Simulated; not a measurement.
## SnGe3O8 (tetragonal HfO2 sites, Pmm2) by several functionals

All numbers come from a PAW code. The calculation is non-magnetic, and the structure need not be a phase that has been made.

Structure: SnGe3O8 on the sites of tetragonal HfO2 (relaxed group Pmm2) (it has left that coordination), at its r2SCAN minimum. The symmetry is Pmm2 (No. 25, orthorhombic); conventional cell a = 3.640 Å, b = 6.006 Å, c = 5.922 Å, 10.79 Å³ an atom. Ge has 6 O at 1.76–2.14 Å; Ge has 6 O at 1.77–2.19 Å; O has 1 Ge at 1.76 Å and 1 Sn at 1.92 Å; O has 2 Ge at 1.77 Å; O has 4 Ge at 1.92–2.19 Å; O has 3 Ge at 1.93–2.14 Å and 1 Sn at 2.36 Å; Sn has 6 O at 1.92–2.36 Å; O has 2 Ge at 1.81 Å (further sites aren't listed).

```cif
data_structure
_symmetry_space_group_name_H-M 'P 1'
_symmetry_Int_Tables_number 1
_cell_length_a 3.6405
_cell_length_b 6.0060
_cell_length_c 5.9224
_cell_angle_alpha 90.000
_cell_angle_beta 90.000
_cell_angle_gamma 90.000
_cell_volume 129.49
loop_
_atom_site_label
_atom_site_type_symbol
_atom_site_fract_x
_atom_site_fract_y
_atom_site_fract_z
_atom_site_occupancy
Ge1 Ge 0.50000 0.00000 0.57073 1
Ge2 Ge 0.00000 0.75260 0.94479 1
O1 O 0.50000 0.77767 0.37710 1
O2 O 0.00000 0.00000 0.10690 1
O3 O 0.00000 0.00000 0.67220 1
O4 O 0.50000 0.75910 0.83586 1
Sn1 Sn 0.50000 0.50000 0.53723 1
Ge3 Ge 0.00000 0.24740 0.94479 1
O5 O 0.50000 0.22233 0.37710 1
O6 O 0.00000 0.50000 0.11211 1
O7 O 0.00000 0.50000 0.68534 1
O8 O 0.50000 0.24090 0.83586 1
```

Relaxed lattice by functional, symmetry kept:
```tsv
functional	k mesh	a (Å)	b (Å)	c (Å)	volume (Å³/atom)
PBE	8×4×6	3.768	5.983	6.523	12.25
r2SCAN	6×4×4	3.640	6.006	5.922	10.79
PBEsol	6×4×4	3.705	5.973	5.934	10.94
```

On this one geometry the levels give:
```json
{"level": "PBE", "k mesh": "8×4×4", "gap (eV)": "1.87", "kind": "indirect", "edges": "Z–U (0.60) → Γ", "least direct gap (eV)": "2.07"}
{"level": "PBE+SOC", "k mesh": "8×4×4", "gap (eV)": "1.87", "kind": "indirect", "edges": "Z–U (0.58) → Γ", "least direct gap (eV)": "2.07"}
{"level": "r2SCAN", "k mesh": "8×4×4", "gap (eV)": "2.44", "kind": "indirect", "edges": "Z–U (0.58) → Γ", "least direct gap (eV)": "2.63"}
{"level": "HSE06", "k mesh": "4×4×4", "gap (eV)": "3.56", "kind": "indirect", "edges": "Z–U (0.58) → Γ", "least direct gap (eV)": "3.69"}
{"level": "PBE0", "k mesh": "4×4×4", "gap (eV)": "4.28", "kind": "indirect", "edges": "Z–U (0.58) → Γ", "least direct gap (eV)": "4.39"}
```
PBE: smearing of 0.02 eV; the others have fixed occupations.
Wave cutoffs: 420 eV, 500 eV (r2SCAN).
Points off the special ones are mesh points or PBE's searched band edges, reused at the other levels.

The HSE06 gap is indirect, 3.56 eV (Z–U (0.58 of the way from Z) to Γ), below the direct gap of 3.69 eV at Γ. Spin-orbit coupling changes the PBE gap by +0.001 eV, to 1.87 eV.

r2SCAN covers 34 % of the step from PBE to HSE06. For gaps to 0.1 eV, spin-orbit coupling (up to 0.01 eV here) can be left out. All these functionals give a gap of the same kind, indirect.

r2SCAN (ground state on 6×4×4): ε∞: 4.03, 4.34 and 3.69 along x, y and z. Born charges, averaged over directions: Ge +3.92 to +3.99, O -2.24 to -1.66, Sn +3.92 e. The program notes that the ground state's band table doesn't vouch for all the bands that the response reads.

Only the levels marked +SOC include spin-orbit coupling.

The meshes of the hybrids are coarse, so their gaps aren't converged to the digits shown.

Time and hardware: 9 timed runs behind this (inputs of 12 atoms) took 8.2 s to 2.2 min of wall time each (median 61 s), on one NVIDIA H100 GPU, with 2 threads of AMD EPYC 7R13 (Zen 3). Among them: PBE band structure, 8.2 s; r2SCAN single point, 8.8 s; r2SCAN relaxation, 45 s; HSE06 single point, 82 s; PBE0 single point, 99 s; PBE relaxation, 2.2 min. This isn't a like-for-like benchmark. The hosts were shared, so the times are rough. The program was a development build.
